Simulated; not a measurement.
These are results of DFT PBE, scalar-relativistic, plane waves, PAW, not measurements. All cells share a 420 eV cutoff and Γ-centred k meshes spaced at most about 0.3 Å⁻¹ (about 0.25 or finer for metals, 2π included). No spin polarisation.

Temperature and zero-point effects are left out.

Compare these two cells of Ta2SiO3, each relaxed at this level.

A.

```xyz
6
Lattice="5.0259 0.0000 0.0000 -2.5130 4.3526 0.0000 0.0000 0.0000 3.2230" Properties=species:S:1:pos:R:3 pbc="T T T"
Ta    0.0000    2.9017    1.6115
Ta    2.5130    1.4509    1.6115
Si    0.0000    0.0000    0.0000
O     2.9815    0.0000    0.0000
O    -1.4907    2.5820    0.0000
O     1.0222    1.7705    0.0000
```

B.

```xyz
6
Lattice="3.0348 0.0000 0.0000 0.0000 3.3767 4.1404 0.0000 -3.3767 4.1404" Properties=species:S:1:pos:R:3 pbc="T T T"
Ta    1.5174    0.0000    3.9018
Ta    0.0000    0.0000    0.2908
Si    0.0000    0.0000    5.9284
O     1.5174    2.1051    4.0136
O     1.5174   -2.1051    4.0136
O     0.0000    0.0000    2.3881
```

Question: Which form is favoured at zero pressure, and by what margin per atom?

Answer: B is lower, by 0.42 eV/atom. A has space group P-62m (No. 189), 11.8 Å³/atom and a gap of 0.68 eV on its mesh; B has space group Amm2 (No. 38), 14.1 Å³/atom and no gap. The shortest distance is 2.04 Å (Si–O) in A and 2.02 Å (Ta–O) in B. The lower one is the more open, so pressure narrows the difference. In A, around Ta lie 6 O at 2.22 Å and 3 Ta at 2.90 Å; Si is surrounded by 3 O at 2.04 Å; O is surrounded by 1 Si at 2.04 Å and 4 Ta at 2.22 Å. In B, Ta on its first site is surrounded by 4 O at 2.11–2.14 Å, 2 Si at 2.53 Å and 2 Ta at 3.03 Å; Si is surrounded by 3 Ta at 2.53–2.64 Å; O on a site of symmetry m has 3 Ta at 2.02–2.11 Å; 2 more sites not described. Both come from invented guesses. The lowest form computed isn't among them: it has space group P-1 (No. 2), 14.3 Å³/atom and lies 188 meV/atom below the best shown.

Spin–orbit coupling, which can matter for Ta, is left out. Kohn–Sham gaps at this level usually fall short of measured ones. Cells relaxed within their symmetry can be saddle points. Some structure types and database cells were kept out of the candidates from the start, so a known form may be missing.
